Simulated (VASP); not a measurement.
**Results of a VASP single-point calculation on AlP (zincblende)**

POSCAR

```
Al P
 1.0000000000000000
     0.0000000000000000    2.7392572088392972    2.7392572088392972
     2.7392572088392972    0.0000000000000000    2.7392572088392972
     2.7392572088392972    2.7392572088392972    0.0000000000000000
 Al  P
   1   1
Cartesian
  0.0000000000000000  0.0000000000000000  0.0000000000000000
  1.3696286044196486  1.3696286044196486  1.3696286044196486
```

The gap between bands v and c is 1.46 eV and the least direct gap is 3.12 eV.

Band v is the last that the valence electrons fill when counted band by band, and c is the next. Levels in eV from the top of v:

```
point    v−1      v     c   c+1
    Γ   0.00   0.00  3.12  4.50
    X  -2.10  -2.10  1.46  2.37
    W  -3.19  -2.83  4.22  5.86
    K  -3.44  -1.73  2.32  5.02
    L  -0.76  -0.76  2.70  4.75
```

Question: Which of these levels of theory gave these results?
A. r²SCAN
B. PBE0
C. PBE
D. PBEsol
E. LDA
F. PBE with spin–orbit coupling
G. HSE06

Answer: D.

The INCAR was:

```
ISIF = 2
LASPH = .TRUE.
NBANDS = 11
NELM = 120
NSW = 0
ISMEAR = 0
IBRION = -1
PREC = Accurate
LREAL = .FALSE.
EDIFF = 1E-7
GGA = PS
LWAVE = .FALSE.
LCHARG = .FALSE.
SIGMA = 0.01
ENCUT = 520
```

Time and hardware: the PBEsol single point behind this (2 atoms in its input) took 15 s of wall time on one MPI rank of Intel Xeon Platinum 8488C. Launch command: `mpirun -np 1 vasp_std`. The host was shared with other jobs.
